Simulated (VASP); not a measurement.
**VASP 6.6.1 run: Li2S**

INCAR

```
NELM = 120
ENCUT = 520
ISMEAR = 1
IBRION = -1
SIGMA = 0.2
ISIF = 2
NBANDS = 7
LCHARG = .FALSE.
LWAVE = .FALSE.
PREC = Accurate
LREAL = .FALSE.
LASPH = .TRUE.
GGA = CA
NSW = 0
EDIFF = 1E-7
```

KPOINTS

```
KPOINTS created by Atomic Simulation Environment
0
Gamma
6 6 6
0 0 0
```

POSCAR

```
S  Li
 1.0000000000000000
     0.0107000000000000    2.8576999999999999    2.7835000000000001
     2.8313000000000001    0.0092000000000000    2.7850000000000001
     2.7637000000000000    2.7917000000000001    0.0767000000000000
 S   Li
   1   2
Cartesian
  5.4750603500000006  2.7789314900000002  2.7938317900000000
  1.3818542899999999  1.2601128600000000  1.4344678000000002
  4.2213804599999998  4.3729729099999997  4.1376152700000004
```

The recommended LDA PAW datasets give the neutral cell 12 valence electrons.

Command

```
mpirun -np 1 vasp_std
```

OSZICAR

```
N       E                     dE             d eps       ncg     rms          rms(c)
DAV:   1     0.364497022393E+02    0.36450E+02   -0.60182E+03  1568   0.168E+03
DAV:   2    -0.936403578947E+01   -0.45814E+02   -0.44486E+02  2268   0.192E+02
DAV:   3    -0.128693338390E+02   -0.35053E+01   -0.35053E+01  2345   0.775E+01
DAV:   4    -0.132329268919E+02   -0.36359E+00   -0.36359E+00  2583   0.178E+01
DAV:   5    -0.132404645821E+02   -0.75377E-02   -0.75377E-02  2352   0.291E+00    0.407E+00
DAV:   6    -0.129200863456E+02    0.32038E+00   -0.84736E-01  1631   0.535E+00    0.325E+00
DAV:   7    -0.128856999843E+02    0.34386E-01   -0.24455E-01  2443   0.303E+00    0.174E+00
DAV:   8    -0.128843962951E+02    0.13037E-02   -0.22696E-02  1764   0.147E+00    0.387E-01
DAV:   9    -0.128840082503E+02    0.38804E-03   -0.24140E-03  2485   0.333E-01    0.201E-01
DAV:  10    -0.128841376019E+02   -0.12935E-03   -0.16276E-04  1890   0.146E-01    0.453E-02
DAV:  11    -0.128841382762E+02   -0.67431E-06   -0.74349E-06  2779   0.389E-02    0.116E-02
DAV:  12    -0.128841384493E+02   -0.17312E-06   -0.15809E-06  1932   0.124E-02    0.246E-03
DAV:  13    -0.128841384920E+02   -0.42712E-07   -0.18009E-07  2205   0.561E-03
   1 F= -.12884138E+02 E0= -.12884350E+02  d E =0.635327E-03
```

Standard output (part)

```
POSCAR found type information on POSCAR S Li
 POSCAR found :  2 types and       3 ions
 LDA part: xc-table for (Slater(with rela. corr.)+CA(PZ))
 , standard interpolation
 POSCAR, INCAR and KPOINTS ok, starting setup
 WAVECAR not read
 entering main loop
```

From OUTCAR

```
k-points           NKPTS =    112   k-points in BZ     NKDIM =    112   number of bands    NBANDS=      7

   NELECT =      12.0000    total number of electrons

   dimension x,y,z NGX =    30 NGY =   30 NGZ =   30
   dimension x,y,z NGXF=    60 NGYF=   60 NGZF=   60

  energy-cutoff  :      520.00
  volume of cell :       43.22
      direct lattice vectors                 reciprocal lattice vectors
     0.010700000  2.857700000  2.783500000    -0.179865908  0.173053764  0.182284471
     2.831300000  0.009200000  2.785000000     0.174714201 -0.177963163  0.182035527
     2.763700000  2.791700000  0.076700000     0.183542442  0.181646137 -0.187193846

 k-points in reciprocal lattice and weights: KPOINTS created by Atomic Simulation Env
   0.00000000  0.00000000  0.00000000       0.005
   0.16666667  0.00000000  0.00000000       0.009
   0.33333333  0.00000000  0.00000000       0.009
   0.50000000  0.00000000 -0.00000000       0.005
  -0.00000000  0.16666667 -0.00000000       0.009
   0.16666667  0.16666667  0.00000000       0.009
   0.33333333  0.16666667  0.00000000       0.009
   0.50000000  0.16666667  0.00000000       0.009
   ...

 E-fermi :   2.2254

 k-point     1 :       0.0000    0.0000    0.0000
  band No.  band energies     occupation
      1     -41.3200      2.00000
      2     -41.2455      2.00000
      3      -9.3221      2.00000
      4       1.5272      2.00001
      5       1.7446      2.00352
      6       2.1582      1.53465
      7       6.2005     -0.00000

 k-point     2 :       0.1667    0.0000    0.0000
  band No.  band energies     occupation
      1     -41.3150      2.00000
      2     -41.2498      2.00000
      3      -9.2129      2.00000
      4       0.7761      2.00000
      5       1.4089      2.00000
      6       1.8697      2.03053
      7       6.9248      0.00000

 k-point     3 :       0.3333    0.0000    0.0000
  band No.  band energies     occupation
      1     -41.3020      2.00000
      2     -41.2614      2.00000
      3      -8.9698      2.00000
      4      -0.7010      2.00000
      5       1.1575      2.00000
      6       1.5947      2.00008
      7       7.6838      0.00000

 k-point     4 :       0.5000    0.0000   -0.0000
  band No.  band energies     occupation
      1     -41.2907      2.00000
      2     -41.2720      2.00000
      3      -8.8326      2.00000
      4      -1.3149      2.00000
      5       1.0504      2.00000
      6       1.4793      2.00000
      7       7.8038      0.00000

 k-point     5 :      -0.0000    0.1667   -0.0000
  band No.  band energies     occupation
      1     -41.3157      2.00000
      2     -41.2490      2.00000
      3      -9.2254      2.00000
      4       0.6212      2.00000
      5       1.5396      2.00001
      6       1.9768      2.07082
      7       6.7530      0.00000

 k-point     6 :       0.1667    0.1667    0.0000
  band No.  band energies     occupation
      1     -41.3137      2.00000
      2     -41.2507      2.00000
      3      -9.1733      2.00000
      4       0.8874      2.00000
      5       1.2010      2.00000
      6       1.4891      2.00000
      7       6.9054      0.00000

 k-point     7 :       0.3333    0.1667    0.0000
  band No.  band energies     occupation
      1     -41.3038      2.00000
      2     -41.2595      2.00000
      3      -8.9658      2.00000
      4      -0.2354      2.00000
      5       0.8952      2.00000
      6       1.1793      2.00000
      7       7.0828      0.00000

 ...

  Total       -0.0167580      0.0885532      0.3859894     -0.0455929     -0.1820892      0.2437244
  in kB       -0.6211922      3.2825341     14.3080462     -1.6900615     -6.7497733      9.0344945
  external PRESSURE =       5.6564627 kB  Pullay stress =       0.0000000 kB

 POSITION                                       TOTAL-FORCE (eV/Angst)
 -----------------------------------------------------------------------------------
      5.47506      2.77893      2.79383         0.598836     -0.040606      0.350423
      1.38185      1.26011      1.43447        -0.324493      0.574217     -0.386177
      4.22138      4.37297      4.13762        -0.274343     -0.533610      0.035753
 -----------------------------------------------------------------------------------
    total drift:                                0.000111     -0.000132      0.000233

  FREE ENERGIE OF THE ION-ELECTRON SYSTEM (eV)
  ---------------------------------------------------
  free  energy   TOTEN  =       -12.8841384920 eV

  energy  without entropy=      -12.8847738190  energy(sigma->0) =      -12.88435027
```

It converged. Results: gap between bands v and c on the k mesh 2.68 eV; least direct gap on the k mesh 4.04 eV; pressure 0.6 GPa; largest force 0.76 eV/Å. Band v is the last that the valence electrons fill when counted band by band, and c is the next.

On sound settings LDA gives a gap of 2.68 eV on its mesh and a pressure of 0.6 GPa for the intended cell.

The run took about 39 s on one core of a shared host (Intel Xeon Platinum 8488C) and held 0.16 GiB at most.
